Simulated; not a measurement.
The calculation used DFT PBE, scalar-relativistic, plane waves, PAW. All cells share a 420 eV cutoff and Γ-centred k meshes spaced at most about 0.3 Å⁻¹ (2π included). No spin polarisation.

Each guess is relaxed in cell and atoms at zero pressure, on a coarse mesh first where it starts far from rest and then on a converged one. The steps can't lower the symmetry of the start, but it can rise. Energies are static (0 K, no zero-point motion).

Two unrelaxed guesses for Sn2PbS3:

A.

```
Sn Pb S
1.0
     2.11392   -5.85048    0.00000
     2.11392    5.85048    0.00000
     0.00000    0.00000   12.77219
Sn Pb S
4 2 6
Direct
  0.38000 0.62000 0.58333
  0.38000 0.62000 0.91667
  0.62000 0.38000 0.41667
  0.62000 0.38000 0.08333
  0.38000 0.62000 0.25000
  0.62000 0.38000 0.75000
  0.15100 0.84900 0.25000
  0.15100 0.84900 0.58333
  0.15100 0.84900 0.91667
  0.84900 0.15100 0.41667
  0.84900 0.15100 0.75000
  0.84900 0.15100 0.08333
```

B.

```
Sn Pb S
1.0
     4.20707    0.00000    0.00000
    -2.10353    3.64343    0.00000
     0.00000    0.00000   10.30517
Sn Pb S
2 1 3
Direct
  0.33333 0.66667 0.66667
  0.66667 0.33333 0.33333
  0.00000 0.00000 0.00000
  0.66667 0.33333 0.83333
  0.00000 0.00000 0.50000
  0.33333 0.66667 0.16667
```

Problem. Where do they end, and which end is lower?

Solution. A ends lower, by 10 meV/atom. A: Cmcm at 26.3 Å³/atom → Cmcm at 25.8 Å³/atom; B: P-3m1 at 26.3 Å³/atom → P-3m1 at 25.7 Å³/atom. Counting S atoms around Pb and Sn (those within 1.25 times the shortest such distance or 1.15 times the sum of covalent radii; a plus sign parts nearer from farther groups; the shortest distance is added where it is long for a bond), the end of A has Sn 1+4, Pb 1+4 and the end of B has Sn 6 from 2.9 Å, Pb 6 from 3.0 Å. End of A. Conventional cell: a = 4.145 Å, b = 11.952 Å, c = 12.516 Å. Sn is surrounded by 1 S at 2.59 Å and 4 S at 2.92–2.94 Å; Pb has 1 S at 2.73 Å and 4 S at 2.99 Å; S on a site of symmetry m2m is surrounded by 1 Pb at 2.73 Å and 4 Sn at 2.94 Å; 1 more site not described. End of B. Conventional cell: a = 4.174 Å, c = 10.229 Å. Sn has 6 S at 2.93 Å; Pb has 6 S at 3.00 Å; around S on a site of symmetry 3m lie 3 Sn at 2.93 Å and 3 Pb at 3.00 Å; 1 more site not described.

Ends held by symmetry can be saddle points. No dispersion correction is applied, so the spacing and binding between layers, chains or molecules are poorly described (Cmcm), and this can change margins and order among such cells. Spin–orbit coupling, which can matter for Pb, is left out.
